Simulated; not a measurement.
Relaxed sheet of LuTeBr:

```
CELL_PARAMETERS angstrom
4.00981 0.00000 0.00000
-2.00490 3.47260 0.00000
0.00000 0.00000 32.00000
ATOMIC_POSITIONS crystal
Lu 0.00000 0.00000 0.50117
Te 0.33333 0.66667 0.55660
Br 0.33333 0.66667 0.44223
```

Level of theory: DFT PBE+D3(BJ), scalar-relativistic, plane waves, PAW. Plane waves to 420 eV, a k mesh through Γ of 9×9×1 on the computed 3-atom cell and Gaussian smearing (0.02 eV); no spin polarisation. The sheet is isolated along c (Coulomb cut-off).

Atoms relax at each strain; gaps are the least on the k mesh and, where one was run, the band path; stress is positive in compression. Unstrained, the thickness is 3.660 Å; its gap was read on the k mesh alone and doesn't compare with the rows, so it is left out.

**Question.** How does it respond to strain along x (y held)?

**Answer.** 
| strain (%) | ΔE (meV/cell) | σxx (N/m) | σyy (N/m) | gap | thickness (Å) |
| --- | --- | --- | --- | --- | --- |
| -2 | 7.7 | 0.92 | 0.30 | 1.00 eV | 3.678 |
| +2 | 7.3 | -0.82 | -0.32 | 1.25 eV | 3.642 |
| +5 | 41.8 | -1.80 | -0.79 | 1.32 eV | 3.621 |

Spin-orbit coupling is left out, which matters for the bands of heavy elements. The sheet is a generated trial structure of the 1H type, which may not exist.

The stresses at ±2 % give C11 = 43 N/m along the strain and C12 = 16 N/m across it. The energy's curvature, (ΔE₊ + ΔE₋)/(ε²·A) with A = 13.92 Å², gives 43 N/m for C11.

Wall times with 3 atoms in the input, where recorded: PBE+D3(BJ) cell relaxation, 35 s; PBE+D3(BJ) relaxation (3 runs), 63 to 99 s each. They ran on 2 threads of Arm Neoverse V2. Launch command: `dft run input.yaml --threads 2 --pin off --max-ram 5632MiB --backend cpu --events-out ev --progress --plain --runs-dir out`. The times give a sense of scale, and aren't a controlled comparison. The hosts were shared, so the times are rough. The program was a development build.
